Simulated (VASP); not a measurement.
The system is GeP3.

```xyz
4
Lattice="4.7238 0.0000 0.0000 0.0000 4.7238 0.0000 0.0000 0.0000 3.6958" Properties=species:S:1:pos:R:3 pbc="T T T"
Ge    2.3619    2.3619    1.8479
P     0.0000    0.0000    1.8479
P     0.0000    2.3619    0.0000
P     2.3619    0.0000    0.0000
```

The cell was built by a generator and needn't be a form met in nature.

```yaml
Program: VASP 6.6.1
Task: relaxation of cell and atoms
Functional: PBE
Potentials_or_basis: VASP PAW PBE potentials, release 64 (Ge_d, P)
Cutoff: 520 eV
k_mesh: 5 × 5 × 6
Occupations: gaussian, width 0.15 eV
Spin: no spin polarisation
```

At the start: pressure -12.6 GPa; volume 20.62 Å³/atom.

Question: Where does the relaxation end?

Answer: Over 8 steps the energy falls by 273.4 meV/atom and the volume is 15.51 Å³/atom (-24.8 %); space group P4/mmm (No. 123, to 0.05 Å).

Step by step:
```
step  energy change (eV)  largest force (eV/Å)  pressure (GPa)  volume (Å³)
   1              0.0000                0.0000          -12.56        82.47
   2             -1.0503                0.0000           -2.79        64.63
   3             -1.0741                0.0000           -1.14        62.58
   4             -1.0087                0.0000            6.27        58.59
   5             -1.0738                0.0000            1.05        61.80
   6             -1.0746                0.0000           -0.45        62.17
   7             -1.0918                0.0000            0.53        62.07
   8             -1.0935                0.0000            0.42        62.04
```

Final structure:
```yaml
crystal:
  lattice:
    - [4.36775, 0.00000, 0.00000]
    - [0.00000, 4.36775, 0.00000]
    - [0.00000, 0.00000, 3.25187]
  atoms:
    - { symbol: Ge, position: [0.50000, 0.50000, 0.50000] }
    - { symbol: P, position: [0.00000, 0.00000, 0.50000] }
    - { symbol: P, position: [0.00000, 0.50000, 0.00000] }
    - { symbol: P, position: [0.50000, 0.00000, 0.00000] }
```

Caveat: the volume moved by over 15 % at a fixed basis, so the end points are rough.

The PBE cell relaxation behind this (4 atoms in its input) needed 48 s of wall time on one MPI rank of Intel Xeon Platinum 8488C (Sapphire Rapids). Launch command: `mpirun -np 1 vasp_std > vasp.out`. The host was shared, so the time is rough.
